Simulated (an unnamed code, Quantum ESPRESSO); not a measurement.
# MgO (P6_3/mmc): modes at Γ and the response to a field

Aim: the zone-centre modes of MgO (P6_3/mmc).

Calculated with Quantum ESPRESSO 7.5; DFT PBEsol, scalar-relativistic, plane waves, PseudoDojo norm-conserving pseudopotentials.

## (1) Set-up

It takes space group P6_3/mmc (No. 194, hexagonal). The conventional cell has a = 3.486 Å, b = 3.486 Å, c = 4.178 Å, α = 90.00°, β = 90.00°, γ = 120.00°. Nearest to Mg lie 5 O at 2.01 to 2.09 Å. Nearest to O lie 5 Mg at 2.01 to 2.09 Å. Farther neighbours and most contacts between anions are not listed.

## (2) A first look

A cheap run with smearing and empty bands tells whether the crystal has a gap, which decides between fixed occupations and smearing later on.

Input file probe.in:

```
 &control
    calculation='scf',
    prefix='x',
    outdir='./tmp',
    pseudo_dir='./pseudo',
    tprnfor=.true.,
    tstress=.true.,
    verbosity='high',
 /
 &system
    ibrav=0,
    nat=4,
    ntyp=2,
    ecutwfc=76.0,
    occupations='smearing',
    smearing='gaussian',
    degauss=0.01,
 /
 &electrons
    conv_thr=1.0d-07,
    mixing_beta=0.7,
    electron_maxstep=100,
 /
ATOMIC_SPECIES
 Mg     24.3050  Mg.upf
 O      15.9990  O.upf
CELL_PARAMETERS angstrom
     3.486377860    0.000000000    0.000000000
    -1.743188930    3.019291800    0.000000000
     0.000000000    0.000000000    4.178041220
ATOMIC_POSITIONS crystal
 Mg     0.666666670   0.333333330   0.750000000
 Mg     0.333333330   0.666666670   0.250000000
 O      0.666666670   0.333333330   0.250000000
 O      0.333333330   0.666666670   0.750000000
K_POINTS automatic
 6 6 4 0 0 0
```

Run with:

```
OMP_NUM_THREADS=1 mpirun -n 4 pw.x -nk 4 -in probe.in > probe.out
```

Log:

```text
[banners, grids, parts of the stress and lines that vanish by symmetry left out]
Program PWSCF v.7.5
     Message from routine setup:
     using ibrav=0 with symmetry is DISCOURAGED, use correct ibrav instead
[...]
kinetic-energy cutoff     =      76.0000  Ry
     charge density cutoff     =     304.0000  Ry
     scf convergence threshold =      1.0E-07
[...]
Exchange-correlation= PBESOL
                           (   1   4  10   8   0   0   0)
[...]
24 Sym. Ops., with inversion, found (12 have fractional translation)
[...]
(     0          1          0      )
                  (     0          0          1      )
[...]
(  0.0000000  1.0000000  0.0000000 )
                  (  0.0000000  0.0000000  1.0000000 )
[...]
(     0         -1          0      )       (  0.0000000 )
[...]
(     0          0          1      )
[...]
( -0.8660254 -0.5000000  0.0000000 )
                  (  0.0000000  0.0000000  1.0000000 )
[...]
number of k points=    21  Gaussian smearing, width (Ry)=  0.0100
[...]
End of self-consistent calculation
[...]
the Fermi energy is     7.8879 ev
!    total energy              =    -303.62789044 Ry
[...]
convergence has been achieved in   8 iterations
[...]
atom    1 type  1   force =    -0.00000000   -0.00000000    0.00000000
     atom    2 type  1   force =     0.00000000    0.00000000   -0.00000000
     atom    3 type  2   force =     0.00000000    0.00000000   -0.00000000
     atom    4 type  2   force =     0.00000000   -0.00000000   -0.00000000
[...]
Total force =     0.000000     Total SCF correction =     0.000000
[...]
total   stress  (Ry/bohr**3)                   (kbar)     P=       -1.35
[...]
XML data file, charge density, pseudopotentials, collected wavefunctions

   JOB DONE.
```

Run time: 5.6 s. Hardware: 4 MPI ranks of Arm Neoverse V2, shared host; 22 s of CPU time.

This step gave:

```yaml
volume_per_atom: 10.99 Å³
pressure: -0.135 GPa
gap_on_the_k_mesh: 3.345 eV
```

A gap of 3.3 eV opens on this mesh, so the crystal is taken as an insulator; the start stands at -0.14 GPa.

## (3) Relaxation

Frequencies change by per cents with a per cent of volume, so the structure is first brought to rest at this level of theory.

Input file relax.in:

```
 &control
    calculation='vc-relax',
    prefix='x',
    outdir='./tmp',
    pseudo_dir='./pseudo',
    tprnfor=.true.,
    tstress=.true.,
    forc_conv_thr=2.0d-05,
    etot_conv_thr=1.0d-07,
    nstep=40,
 /
 &system
    ibrav=0,
    nat=4,
    ntyp=2,
    ecutwfc=76.0,
    occupations='fixed',
    nbnd=18,
 /
 &electrons
    conv_thr=1.0d-11,
    mixing_beta=0.7,
    electron_maxstep=100,
 /
 &ions
 /
 &cell
    press_conv_thr=0.1,
 /
ATOMIC_SPECIES
 Mg     24.3050  Mg.upf
 O      15.9990  O.upf
CELL_PARAMETERS angstrom
     3.486377860    0.000000000    0.000000000
    -1.743188930    3.019291800    0.000000000
     0.000000000    0.000000000    4.178041220
ATOMIC_POSITIONS crystal
 Mg     0.666666670   0.333333330   0.750000000
 Mg     0.333333330   0.666666670   0.250000000
 O      0.666666670   0.333333330   0.250000000
 O      0.333333330   0.666666670   0.750000000
K_POINTS automatic
 6 6 6 0 0 0
```

Run with:

```
OMP_NUM_THREADS=1 mpirun -n 4 pw.x -nk 4 -in relax.in > relax.out
```

Log:

```text
[banners, grids, parts of the stress and lines that vanish by symmetry left out]
[banner, memory and clock lines left out]
Program PWSCF v.7.5

[...]
kinetic-energy cutoff     =      76.0000  Ry
     charge density cutoff     =     304.0000  Ry
     scf convergence threshold =      1.0E-11
[...]
energy convergence thresh.=      1.0E-07
     force convergence thresh. =      2.0E-05
     press convergence thresh. =      1.0E-01
     Exchange-correlation= PBESOL
                           (   1   4  10   8   0   0   0)
[...]
24 Sym. Ops., with inversion, found (12 have fractional translation)
[...]
number of k points=    28
[...]
End of self-consistent calculation
[...]
highest occupied, lowest unoccupied level (ev):     6.0165    9.3612
!    total energy              =    -303.62789582 Ry
[...]
convergence has been achieved in  11 iterations
[...]
atom    1 type  1   force =    -0.00000000   -0.00000000   -0.00000000
     atom    2 type  1   force =    -0.00000000   -0.00000000    0.00000000
     atom    3 type  2   force =     0.00000000   -0.00000000    0.00000000
     atom    4 type  2   force =     0.00000000    0.00000000    0.00000000
     Total force =     0.000000     Total SCF correction =     0.000000
[...]
total   stress  (Ry/bohr**3)                   (kbar)     P=       -1.48
[...]
number of bfgs steps    =   0
[...]
CELL_PARAMETERS (angstrom)
[...]
ATOMIC_POSITIONS (crystal)
Mg               0.6666666700        0.3333333300        0.7500000000
Mg               0.3333333300        0.6666666700        0.2500000000
O                0.6666666700        0.3333333300        0.2500000000
O                0.3333333300        0.6666666700        0.7500000000
[...]
New effective cutoffs (rho, wfc):  304.16   76.07
[...]
End of self-consistent calculation
[...]
highest occupied, lowest unoccupied level (ev):     6.0260    9.3735
!    total energy              =    -303.62790226 Ry
[...]
convergence has been achieved in   5 iterations
[...]
atom    1 type  1   force =    -0.00000000   -0.00000000   -0.00000000
     atom    2 type  1   force =     0.00000000    0.00000000    0.00000000
     atom    3 type  2   force =     0.00000000    0.00000000   -0.00000000
     atom    4 type  2   force =    -0.00000000   -0.00000000    0.00000000
     Total force =     0.000000     Total SCF correction =     0.000000
[...]
total   stress  (Ry/bohr**3)                   (kbar)     P=       -0.39
[...]
number of bfgs steps    =   1
[...]
CELL_PARAMETERS (angstrom)
[...]
ATOMIC_POSITIONS (crystal)
[...]
New effective cutoffs (rho, wfc):  304.41   76.15
[...]
End of self-consistent calculation
[...]
highest occupied, lowest unoccupied level (ev):     6.0327    9.3810
!    total energy              =    -303.62790581 Ry
[...]
convergence has been achieved in   6 iterations
[...]
atom    1 type  1   force =     0.00000000    0.00000000    0.00000000
     atom    2 type  1   force =    -0.00000000   -0.00000000   -0.00000000
     atom    3 type  2   force =     0.00000000    0.00000000   -0.00000000
     atom    4 type  2   force =    -0.00000000   -0.00000000   -0.00000000
     Total force =     0.000000     Total SCF correction =     0.000000
[...]
total   stress  (Ry/bohr**3)                   (kbar)     P=        0.20
[...]
number of bfgs steps    =   2
[...]
CELL_PARAMETERS (angstrom)
[...]
ATOMIC_POSITIONS (crystal)
[...]
New effective cutoffs (rho, wfc):  304.48   76.17
[...]
End of self-consistent calculation
[...]
highest occupied, lowest unoccupied level (ev):     6.0335    9.3812
!    total energy              =    -303.62790627 Ry
[...]
convergence has been achieved in   6 iterations
[...]
atom    1 type  1   force =     0.00000000   -0.00000000    0.00000000
     atom    2 type  1   force =    -0.00000000   -0.00000000   -0.00000000
     atom    3 type  2   force =     0.00000000   -0.00000000    0.00000000
     atom    4 type  2   force =     0.00000000    0.00000000    0.00000000
     Total force =     0.000000     Total SCF correction =     0.000000
[...]
total   stress  (Ry/bohr**3)                   (kbar)     P=        0.16
[...]
number of bfgs steps    =   3
[...]
CELL_PARAMETERS (angstrom)
[...]
ATOMIC_POSITIONS (crystal)
[...]
New effective cutoffs (rho, wfc):  304.48   76.17
[...]
End of self-consistent calculation
[...]
highest occupied, lowest unoccupied level (ev):     6.0328    9.3800
!    total energy              =    -303.62790628 Ry
[...]
convergence has been achieved in   5 iterations
[...]
atom    1 type  1   force =    -0.00000000   -0.00000000   -0.00000000
     atom    2 type  1   force =    -0.00000000   -0.00000000   -0.00000000
     atom    3 type  2   force =     0.00000000   -0.00000000   -0.00000000
     atom    4 type  2   force =    -0.00000000    0.00000000    0.00000000
     Total force =     0.000000     Total SCF correction =     0.000000
[...]
total   stress  (Ry/bohr**3)                   (kbar)     P=        0.04
[...]
bfgs converged in   5 scf cycles and   4 bfgs steps
[...]
End of BFGS Geometry Optimization
     Final enthalpy           =    -303.6279062839 Ry
     File ./tmp/x.bfgs deleted, as requested
[...]
CELL_PARAMETERS (angstrom)
[...]
ATOMIC_POSITIONS (crystal)
[...]
O                0.6666666700        0.3333333300        0.2500000000
O                0.3333333300        0.6666666700        0.7500000000
[...]
Final scf calculation at the relaxed structure.
[...]
kinetic-energy cutoff     =      76.0000  Ry
     charge density cutoff     =     304.0000  Ry
     scf convergence threshold =      1.0E-13
[...]
press convergence thresh. =      1.0E-01
     Exchange-correlation= PBESOL
                           (   1   4  10   8   0   0   0)
[...]
24 Sym. Ops., with inversion, found (12 have fractional translation)
[...]
number of k points=    28
[...]
End of self-consistent calculation
[...]
highest occupied, lowest unoccupied level (ev):     6.0328    9.3800
!    total energy              =    -303.62787615 Ry
[...]
convergence has been achieved in  13 iterations
[...]
atom    1 type  1   force =     0.00000000    0.00000000   -0.00000000
     atom    2 type  1   force =    -0.00000000    0.00000000    0.00000000
     atom    3 type  2   force =    -0.00000000   -0.00000000    0.00000000
     atom    4 type  2   force =     0.00000000    0.00000000   -0.00000000
     Total force =     0.000000     Total SCF correction =     0.000000
[...]
total   stress  (Ry/bohr**3)                   (kbar)     P=       -0.18
[...]
XML data file, charge density, pseudopotentials, collected wavefunctions
```

It took 32 s on 4 MPI ranks.

The steps of the relaxation:

| step | energy less that of the first step (eV) | largest force (eV/Å) | pressure (GPa) | volume (Å³) |
| --- | --- | --- | --- | --- |
| 1 | 0.0000 | 0.0000 | -0.15 | 43.98 |
| 2 | -0.0001 | 0.0000 | -0.04 | 43.95 |
| 3 | -0.0001 | 0.0000 | 0.02 | 43.93 |
| 4 | -0.0001 | 0.0000 | 0.02 | 43.93 |
| 5 | -0.0001 | 0.0000 | 0.00 | 43.93 |
| 6 | 0.0003 | 0.0000 | -0.02 | 43.93 |

| conventional cell, symmetrised | before | after | change |
| --- | --- | --- | --- |
| a (Å) | 3.486 | 3.482 | -0.1 % |
| b (Å) | 3.486 | 3.482 | -0.1 % |
| c (Å) | 4.178 | 4.184 | +0.1 % |
| volume (Å³/atom) | 10.99 | 10.98 | -0.1 % |

The last row of the table of steps is pw.x's closing run on a basis chosen anew for the final cell, so its energy can jump.

Read from the output:

* volume per atom: 10.98 Å³
* pressure: -0.01767 GPa
* gap on the k-mesh: 3.347 eV

## (4) Self-consistent run for the response

The response is built on this ground state, so it is converged far tighter than an energy would need. With a gap, occupations are fixed, which also allows the response to an electric field.

Input file scf.in:

```
 &control
    calculation='scf',
    prefix='x',
    outdir='./tmp',
    pseudo_dir='./pseudo',
    tprnfor=.true.,
    tstress=.true.,
 /
 &system
    ibrav=0,
    nat=4,
    ntyp=2,
    ecutwfc=76.0,
    occupations='fixed',
    nbnd=18,
 /
 &electrons
    conv_thr=1.0d-12,
    mixing_beta=0.7,
    electron_maxstep=100,
 /
ATOMIC_SPECIES
 Mg     24.3050  Mg.upf
 O      15.9990  O.upf
CELL_PARAMETERS angstrom
     3.482108397    0.000000000    0.000000000
    -1.741054199    3.015594330    0.000000000
     0.000000000    0.000000000    4.183638810
ATOMIC_POSITIONS crystal
 Mg     0.666666667   0.333333333   0.750000000
 Mg     0.333333333   0.666666667   0.250000000
 O      0.666666667   0.333333333   0.250000000
 O      0.333333333   0.666666667   0.750000000
K_POINTS automatic
 6 6 6 0 0 0
```

Run with:

```
OMP_NUM_THREADS=1 mpirun -n 4 pw.x -nk 4 -in scf.in > scf.out
```

Log:

```text
[banners, grids, parts of the stress and lines that vanish by symmetry left out]
[banner, memory and clock lines left out]
Program PWSCF v.7.5

[...]
kinetic-energy cutoff     =      76.0000  Ry
     charge density cutoff     =     304.0000  Ry
     scf convergence threshold =      1.0E-12
[...]
Exchange-correlation= PBESOL
                           (   1   4  10   8   0   0   0)
[...]
24 Sym. Ops., with inversion, found (12 have fractional translation)
[...]
number of k points=    28
[...]
End of self-consistent calculation
[...]
highest occupied, lowest unoccupied level (ev):     6.0328    9.3800
!    total energy              =    -303.62787616 Ry
[...]
convergence has been achieved in  13 iterations
[...]
atom    1 type  1   force =     0.00000000    0.00000000   -0.00000000
     atom    2 type  1   force =     0.00000000    0.00000000    0.00000000
     atom    3 type  2   force =     0.00000000   -0.00000000   -0.00000000
     atom    4 type  2   force =    -0.00000000    0.00000000    0.00000000
     Total force =     0.000000     Total SCF correction =     0.000000
[...]
total   stress  (Ry/bohr**3)                   (kbar)     P=       -0.18
[...]
XML data file, charge density, pseudopotentials, collected wavefunctions
```

Wall time 9 s (4 MPI ranks).

The cell stands at -0.018 GPa, close enough for phonons.

(Part 1 of 3 ends here.)

[Host names and launcher messages were left out of these logs when they were recorded.]

[Logs are printed without paths, hosts, clocks, repeated set-up lines and the standing remarks that a program may print on its own settings, such as how far it seeks lower states.]

[Hosts, paths, dates, database ids (printed as entryN), source tags and the programs' standing remarks are cut or masked in the printed files.]
